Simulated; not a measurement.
Ribbons are cut from the relaxed WS2 monolayer (P-3m1, bond 2.43 Å, gap on the mesh 0.00 eV); N counts dimer lines (armchair) or zigzag chains, and the edge energy is per length, the mean of both edges over the sheet.

All numbers below come from DFT PBE, scalar-relativistic, plane waves, PAW.

Cutoff 420 eV, Gaussian smearing of 0.05 eV, energies at zero smearing, symmetry of each start kept, collinear spin where a moment is listed.

| start | atoms | k mesh | edge energy (eV/Å) | period (Å) | gap on the mesh (eV) | size of the moment (μB per cell) |
| --- | --- | --- | --- | --- | --- | --- |
| zigzag, N = 4, edge spins started parallel | 12 | 1×1×28 | -0.024 | 3.156 | 0.14 | 0.00 |
| armchair, N = 6 | 18 | 1×1×10 | 0.080 | 5.547 | 0.29 | - |

A dash: not computed, or not clear enough to read.

Spin-orbit coupling is left out, which matters for the bands of heavy elements.

Gaps under about 0.2 eV rest on few k points and may close between them. Edges run without spin may have a lower magnetic state.

Run times: 3 timed runs behind this (PBE cell relaxation; inputs of 3 to 18 atoms) needed 12 s to 12 min of wall time each, on 4 threads of Arm Neoverse V1. The hosts were shared with other jobs. The program was a development build.
